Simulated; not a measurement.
## What a trial cell of MoW3 relaxes into

All numbers below come from an electronic-structure code, DFT PBE, scalar-relativistic, plane waves, PAW. Cutoff 420 eV, Γ-centred k mesh, Gaussian smearing, no spin polarisation in the final step.

The start puts MoW3 on the Na3As structure type (P6_3/mmc, No. 194), with Mo in place of As, W in place of Na, at a guessed volume.

```
CELL_PARAMETERS angstrom
4.57909 0.00000 0.00000
-2.28954 3.96561 0.00000
0.00000 0.00000 7.99978
ATOMIC_POSITIONS crystal
Mo 0.33333 0.66667 0.25000
Mo 0.66667 0.33333 0.75000
W 0.00000 0.00000 0.25000
W 0.00000 0.00000 0.75000
W 0.33333 0.66667 0.58330
W 0.66667 0.33333 0.08330
W 0.33333 0.66667 0.91670
W 0.66667 0.33333 0.41670
```

Steps on the 6×6×2 mesh (8 atoms). 5 of 6 steps are shown, and the free energy counts from the last. Trial steps that were taken back and renewals of the plane-wave basis can be among the rows.

```tsv
step	ΔF (meV/atom)	V (Å³/atom)	P (GPa)	largest force component (eV/Å)
1	102.7	18.16	-11.80	1.571
2	7.5	16.70	6.37	0.003
3	0.8	17.24	-1.89	0.077
4	-0.3	17.12	-0.11	0.073
6	0.0	17.11	-0.02	0.002
```

A final relaxation ran on a 12×12×6 mesh. The relaxed crystal, P6_3/mmc (No. 194):

```cif
data_structure
_symmetry_space_group_name_H-M 'P6_3/mmc'
_symmetry_Int_Tables_number 194
_cell_length_a 4.5238
_cell_length_b 4.5238
_cell_length_c 7.7499
_cell_angle_alpha 90.000
_cell_angle_beta 90.000
_cell_angle_gamma 120.000
_cell_volume 137.35
loop_
_atom_site_label
_atom_site_type_symbol
_atom_site_symmetry_multiplicity
_atom_site_Wyckoff_symbol
_atom_site_fract_x
_atom_site_fract_y
_atom_site_fract_z
_atom_site_occupancy
Mo1 Mo 2 c 0.33333 0.66667 0.25000 1
W1 W 2 b 0.00000 0.00000 0.25000 1
W2 W 4 f 0.33333 0.66667 0.57026 1
```

```yaml
Volume_per_atom: 17.17 Å³
Density: 15.66 g/cm³
Energy_over_the_elements: 0.71 eV/atom
Gap_on_the_12×12×6_mesh: 0 eV (a metal)
```

Energies over the elements count from the elements' standard structures at the same level, with no empirical corrections.

The final run used a 12×12×6 mesh on its 8-atom cell and 0.10 eV smearing. The k mesh leaves about 4 meV/atom of noise in metals. Spin–orbit coupling is left out.

Symmetry constrained the relaxation, so the result can be a saddle point.

Cost: 3 runs of about 6.3 core-minutes in all, on Intel Xeon Platinum 8259CL (Skylake/Cascade Lake) (shared hosts).